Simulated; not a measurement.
# How an unstable CsSi3Ru structure lowers its energy

The calculation used DFT PBE, scalar-relativistic, plane waves, PAW. Settings: cutoff 420 eV, Γ-centred meshes no coarser than 0.19 Å⁻¹ for metals and 0.3 Å⁻¹ for insulators (2π included), Gaussian smearing.

The start was the cubic perovskite type (Pm-3m, No. 221), relaxed within its symmetry. A cell of 5 atoms (1 times the primitive one) was then disturbed at random, relaxed without symmetry and relaxed once more on a fine mesh. For metals, differences of a few meV/atom aren't resolved.

Before:

```cif
data_structure
_symmetry_space_group_name_H-M 'Pm-3m'
_symmetry_Int_Tables_number 221
_cell_length_a 4.8098
_cell_length_b 4.8098
_cell_length_c 4.8098
_cell_angle_alpha 90.000
_cell_angle_beta 90.000
_cell_angle_gamma 90.000
_cell_volume 111.27
loop_
_atom_site_label
_atom_site_type_symbol
_atom_site_symmetry_multiplicity
_atom_site_Wyckoff_symbol
_atom_site_fract_x
_atom_site_fract_y
_atom_site_fract_z
_atom_site_occupancy
Cs1 Cs 1 a 0.00000 0.00000 0.00000 1
Si1 Si 3 c 0.00000 0.50000 0.50000 1
Ru1 Ru 1 b 0.50000 0.50000 0.50000 1
```

After:

```
Cs Si Ru
1.0
     3.19305    1.84351    3.05500
    -3.19305    1.84351    3.05500
     0.00000   -3.68702    3.05500
Cs Si Ru
1 3 1
Direct
  0.97495 0.97495 0.97495
  0.45536 0.45536 0.06204
  0.06204 0.45536 0.45536
  0.45536 0.06204 0.45536
  0.55397 0.55397 0.55397
```

Q: Is this a distortion of the same structure or a reconstruction, and what lowers the energy?

A: A reconstruction, from Pm-3m (No. 221) to R3m (No. 160). Each Cs has on average 7 Ru contacts in place of 8, shorter on average (4.17 → 4.02 Å); Si–Si bonds form, at 2.51 Å.

Q: What does it gain?

A: 219 meV/atom, with the volume going from 22.25 to 21.58 Å³/atom. Against the elements the energy goes from 0.43 to 0.21 eV/atom, so the compound stays hypothetical.

Cost: 4 runs of about 12 core-minutes in all, on Arm Neoverse V1 (shared hosts).